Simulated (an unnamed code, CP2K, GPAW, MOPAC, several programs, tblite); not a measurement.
## What each method gives for BaH₂ (rutile)

Rutile BaH₂, relaxed with r2SCAN in the unnamed code, was computed with several methods. The symmetry is P4_2/mnm (No. 136, tetragonal); conventional cell a = 5.875 Å, c = 4.379 Å, 25.19 Å³ an atom. Ba has 6 H at 2.63–2.67 Å; H has 3 Ba at 2.63–2.67 Å. These are computed values for a spin-unpolarised cell that may be hypothetical; none is a measurement.

Space group P4_2/mnm (No. 136). a = 5.875 Å, b = 5.875 Å, c = 4.379 Å, α = 90.00°, β = 90.00°, γ = 90.00°

| atom | site | symmetry | x | y | z |
| --- | --- | --- | --- | --- | --- |
| Ba | 2a | m.mm | 0.0000 | 0.0000 | 0.0000 |
| H | 4f | m.2m | 0.3170 | 0.3170 | 0.0000 |

Gaps and times are for a single point on this cell; volume and bulk modulus come from each method's own relaxation or energy curve at fixed shape, which is too stiff where a cell has free coordinates or axes. Times are rough, from shared hosts (Arm Neoverse V2), and each method has its own mesh and cell size. A double dagger marks a value from a curve with shape and coordinates held. PM6 (MOPAC): levels, charges or heat of formation failed a check of plausibility, so no values are given. PM6 (MOPAC), PM7 (MOPAC), GFN2-xTB (tblite) treat a cluster of cells at its zone centre, which samples few k points: where these miss a band edge, the gap comes out too large for that reason alone. Gaps from k meshes are read at a limited set of points (mesh, symmetry points, PBE's band edges), so each method's own least gap may be somewhat smaller. xTB and the PM methods were fitted mostly to molecules, and can miss a solid's gap by electronvolts. Minimal bases can be far off for gaps. GLLB-SC's gap includes the derivative discontinuity. d marks a direct gap, i an indirect one (no mark: not told apart), a dash a value that wasn't computed or didn't pass its checks.

```csv
method,kind,gap (eV),own volume (Å³/atom),bulk modulus (GPa),atoms computed,processor time
PM7 (MOPAC),semi-empirical,9.86,–,–,48,–
PM6 (MOPAC),semi-empirical,–,–,–,48,–
"light PBE (260 eV, its own mesh)",light plane-wave,1.95 d,–,–,6,1.1 s
GFN2-xTB (tblite),tight binding,2.47,–,–,48,–
PBE,semilocal,1.99 d,25.26,22‡,6,5.2 s
PBE/SZV (CP2K),small basis,3.31 i,27.29‡,22‡,6,–
r2SCAN,semilocal,2.30 d,25.19,23‡,6,14 s
PBE/DZVP (CP2K),small basis,1.79 d,24.20‡,28‡,6,–
GLLB-SC (GPAW),model potential,4.95,–,–,6,–
```

Against r2SCAN (2.30 eV) the nearest gap at the points sampled is that of GFN2-xTB (tblite) (+0.17 eV) and the farthest that of PM7 (MOPAC) (+7.56 eV). r2SCAN is only a yardstick of convenience: semilocal gaps usually lie below measured ones, which GLLB-SC and hybrids aim to mend.

Volumes against r2SCAN's: PBE +0.3 %.

Runs without a result: GFN1-xTB (tblite) (single point).

The runs are scalar-relativistic, without spin-orbit coupling.
